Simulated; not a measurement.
## Gd2SeO2 in the Ce2O2S-type structure

Level of theory: DFT, PBE+U (U_eff = 6 eV on Gd 4f), scalar-relativistic, collinear spin; plane waves to 420 eV with PAW datasets, 6×6×4 k-mesh, Gaussian smearing of 0.05 eV. The datasets are the program's generated set soft_2.

Space group P-3m1 (No. 164). a = 3.915 Å, b = 3.915 Å, c = 6.927 Å, α = 90.00°, β = 90.00°, γ = 120.00°
| atom | site | symmetry | x | y | z |
| --- | --- | --- | --- | --- | --- |
| Gd | 2d | 3m. | 0.3333 | 0.6667 | 0.2896 |
| O | 2d | 3m. | 0.3333 | 0.6667 | 0.6257 |
| Se | 1a | -3m. | 0.0000 | 0.0000 | 0.0000 |

The start was a prototype's sites filled with these elements; the Crystallography Open Database holds the compound in this structure.

Magnetic state: ferromagnetic, site spin moments Gd 6.87 μB.

Task: Which orbitals make up the states within about 0.6 eV of each band edge?

Result: Valence edge: Se 4p 79 %, Gd 5d 10 %, O 2p 9 %. Conduction edge: Gd 5d 83 %, O 2p 11 %. Shares are among the projected shells; the gap is 1.93 eV.

Density of states (tetrahedra, averaged over 0.3 eV; states/eV per cell of 5 atoms; energy in eV from the Fermi level):

| E (eV) | DOS |
| --- | --- |
| -5.80 | 0.0 |
| -5.50 | 1.1 |
| -5.20 | 4.3 |
| -4.90 | 4.0 |
| -4.60 | 8.6 |
| -4.30 | 7.4 |
| -4.00 | 5.6 |
| -3.70 | 4.3 |
| -3.40 | 2.8 |
| -3.10 | 4.2 |
| -2.80 | 4.0 |
| -2.50 | 5.4 |
| -2.20 | 3.7 |
| -1.90 | 2.5 |
| -1.60 | 1.4 |
| -1.30 | 0.8 |
| -1.00 | 0.1 |
| -0.70 | 0.0 |
| -0.40 | 0.0 |
| -0.10 | 0.0 |
| 0.20 | 0.0 |
| 0.50 | 0.0 |
| 0.80 | 0.0 |
| 1.10 | 0.1 |
| 1.40 | 0.4 |
| 1.70 | 1.5 |
| 2.00 | 3.3 |
| 2.30 | 1.6 |
| 2.60 | 2.3 |
| 2.90 | 3.8 |
| 3.20 | 13.6 |
| 3.50 | 34.7 |
| 3.80 | 7.3 |
| 4.10 | 6.5 |

Formal charges Gd³⁺, O²⁻, Se²⁻ leave Gd³⁺ with an open 4f⁷ shell. A part-filled shell gives a gap only if something splits it: here on each such atom exchange fills one spin channel and leaves the other empty, so the half-filled shell acts almost as a closed one, and the gap is 1.93 eV.

Crossing the gap moves an electron from the anion's filled p shell to the metal's empty orbitals, as in polar semiconductors.

Hund's first rule gives Gd³⁺ with 7 f electrons 7 unpaired spins, a spin moment of 7 μB; the run has 6.87 μB on Gd (atomic spheres) and 7.05 f electrons on orthogonalised orbitals. The moment is close to the ion's, so in this run the shell is localised and nearly fully polarised.

Spin–orbit coupling, which matters for such heavy elements, is left out. The run wasn't fully tested for a lower electronic state. Site moments are of spin, integrated over atomic spheres.

Run time: the run behind this (5 atoms in its input, 2 SCF iterations) took 30 s of wall time on 4 threads of Arm Neoverse V1, with a peak memory of 1.2 GiB. Command: `dft run input.yaml --threads 4 --pin off --max-ram 8192MiB --backend cpu --events-out ev --progress --plain --runs-dir out`. The host was shared, and the program was a development build.
